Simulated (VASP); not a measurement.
# Settings for C₄H₆: nudged elastic band

C₄H₆, molecule in box, 10 atoms in the cell. PBE, nudged elastic band; PAW potentials C, H (PBE set). VASP 6.6.1.

Wanted: barrier within 0.02 eV.

Path: butadiene s-trans to gauche; Moving images: 3.

## Cutoff ENCUT (eV)

| Cutoff ENCUT (eV) | Barrier (eV) |
|---|---|
| 350 | 0.322 |
| 400 | 0.319 |
| 450 | 0.317 |
| 500 | 0.317 |
| 550 | 0.318 |
| 600 (reference) | 0.317 |

Chosen: 350, the loosest value from which every tighter one stays within half of the tolerance.

## The input

INCAR.step1:
```
SYSTEM = H3C2
PREC = Normal
ENCUT = 350
EDIFF = 1E-5
ISMEAR = 0
SIGMA = 0.01
ISYM = 0
LREAL = .FALSE.
LASPH = .TRUE.
NELM = 100
ALGO = Normal
LWAVE = .FALSE.
LCHARG = .FALSE.
IBRION = 2
NSW = 100
ISIF = 2
EDIFFG = -0.02
POTIM = 0.5
```

INCAR.step3:
```
SYSTEM = H3C2
PREC = Normal
ENCUT = 350
EDIFF = 1E-5
ISMEAR = 0
SIGMA = 0.01
ISYM = 0
LREAL = .FALSE.
LASPH = .TRUE.
NELM = 100
ALGO = Normal
LWAVE = .FALSE.
LCHARG = .FALSE.
IBRION = 1
POTIM = 0.3
NSW = 200
EDIFFG = -0.05
SPRING = -5
IMAGES = 3
```

KPOINTS:
```
k-points
0
Gamma
  1 1 1
```

00/POSCAR:
```
H3C2
1.0
   11.0000000000      0.0000000000      0.0000000000
    0.0000000000     11.5000000000      0.0000000000
    0.0000000000      0.0000000000     11.0000000000
C H
4 6
Direct
    0.5730003821      0.6521607542      0.4792431843
    0.5725790469      0.5352207993      0.4792462648
    0.4631385615      0.4647800077      0.4792464301
    0.4627276552      0.3478389828      0.4792429302
    0.6576156095      0.7018837838      0.4792221647
    0.4879239101      0.7015401605      0.4792242580
    0.6593922899      0.4879658334      0.4792237688
    0.3763245908      0.5120302189      0.4792258585
    0.5478017698      0.2984591984      0.4792242354
    0.3781071353      0.2981202610      0.4792216453
```

01/POSCAR:
```
H3C2
1.0
   11.0000000000      0.0000000000      0.0000000000
    0.0000000000     11.5000000000      0.0000000000
    0.0000000000      0.0000000000     11.0000000000
C H
4 6
Direct
    0.5838318179      0.6409175234      0.4647201779
    0.5854139323      0.5239806055      0.4613929768
    0.4719013351      0.4589551898      0.4525807830
    0.4382857975      0.3695421180      0.5250897550
    0.6683801316      0.6900214436      0.4645235140
    0.4990155542      0.6900519875      0.4651729036
    0.6719007662      0.4768679217      0.4616067454
    0.4013444787      0.4803762895      0.3858424394
    0.5056535048      0.3468868749      0.5938289341
    0.3528836329      0.3224000461      0.5175625107
```

02/POSCAR:
```
H3C2
1.0
   11.0000000000      0.0000000000      0.0000000000
    0.0000000000     11.5000000000      0.0000000000
    0.0000000000      0.0000000000     11.0000000000
C H
4 6
Direct
    0.5926193180      0.6236371739      0.4494554892
    0.5926193180      0.5069009130      0.4494554892
    0.4824900453      0.4366256087      0.4494554892
    0.4163642869      0.4147007112      0.5494372394
    0.6764289544      0.6732800435      0.4494554892
    0.5083608635      0.6729037826      0.4494554892
    0.6787822271      0.4601423913      0.4494554892
    0.4539584780      0.4007520938      0.3623172460
    0.4422590744      0.4491161498      0.6376827540
    0.3347283855      0.3619411322      0.5461505652
```

03/POSCAR:
```
H3C2
1.0
   11.0000000000      0.0000000000      0.0000000000
    0.0000000000     11.5000000000      0.0000000000
    0.0000000000      0.0000000000     11.0000000000
C H
4 6
Direct
    0.5992833247      0.6171913164      0.4554746342
    0.5988643928      0.5008208195      0.4551314796
    0.4900615738      0.4301236702      0.4548891472
    0.3995836090      0.4315764744      0.5364515151
    0.6843043062      0.6655437776      0.4557797390
    0.5153601375      0.6675968184      0.4545037108
    0.6845659290      0.4528624610      0.4533236285
    0.4771301479      0.3659559756      0.3829353560
    0.4097964267      0.4921036312      0.6119014360
    0.3196611035      0.3762250556      0.5319300935
```

04/POSCAR:
```
H3C2
1.0
   11.0000000000      0.0000000000      0.0000000000
    0.0000000000     11.5000000000      0.0000000000
    0.0000000000      0.0000000000     11.0000000000
C H
4 6
Direct
    0.6055814241      0.6100726654      0.4618081838
    0.6025487450      0.4933474394      0.4614247749
    0.4922856896      0.4220500593      0.4630919022
    0.3883714717      0.4495308831      0.5203790856
    0.6917267703      0.6574777602      0.4621586132
    0.5220872883      0.6618558557      0.4598716868
    0.6890052658      0.4457468045      0.4572660343
    0.4977834421      0.3384433057      0.4151736400
    0.3802056935      0.5289885810      0.5745069609
    0.3090151607      0.3924866456      0.5166398582
```

POSCAR.step1:
```
H3C2
1.0
   11.0000000000      0.0000000000      0.0000000000
    0.0000000000     11.5000000000      0.0000000000
    0.0000000000      0.0000000000     11.0000000000
C H
4 6
Direct
    0.5729257315      0.6518739130      0.4792320740
    0.5729257315      0.5351376522      0.4792320740
    0.4627964587      0.4648623478      0.4792320740
    0.4627964587      0.3481260870      0.4792320740
    0.6567353678      0.7015167826      0.4792320740
    0.4886672769      0.7011405217      0.4792320740
    0.6590886406      0.4883791304      0.4792320740
    0.3766335497      0.5116208696      0.4792320740
    0.5470549133      0.2988594783      0.4792320740
    0.3789868224      0.2984832174      0.4792320740
```

POSCAR.step2:
```
H3C2
1.0
   11.0000000000      0.0000000000      0.0000000000
    0.0000000000     11.5000000000      0.0000000000
    0.0000000000      0.0000000000     11.0000000000
C H
4 6
Direct
    0.6034507465      0.6081070307      0.4618894532
    0.6034507465      0.4913707698      0.4618894532
    0.4933214737      0.4210954655      0.4618894532
    0.3908266965      0.4513166053      0.5201213018
    0.6872603828      0.6577499003      0.4618894532
    0.5191922919      0.6573736394      0.4618894532
    0.6896136556      0.4446122481      0.4618894532
    0.4964870152      0.3397745157      0.4111379813
    0.3846215980      0.5317569823      0.5715176760
    0.3103863444      0.3968428430      0.5182070613
```

Commands (each step's output is kept before the next begins):
```
cat potpaw_PBE.64/C/POTCAR potpaw_PBE.64/H/POTCAR > POTCAR
cp INCAR.step1 INCAR
cp POSCAR.step1 POSCAR
mpirun -np 2 vasp_gam > vasp.out
cp POSCAR.step2 POSCAR
mpirun -np 2 vasp_gam > vasp.out
# 00 and 04 hold the relaxed ends, the second shifted as a whole so that the mean position stays; the images between are interpolated (pair-distance (IDPP), through a guessed midpoint)
cp INCAR.step3 INCAR
mpirun -np 3 vasp_gam > vasp.out
```

The chosen input took VASP 6.6.1 1657 s on 3 cores (AMD EPYC 7571), a shared host.
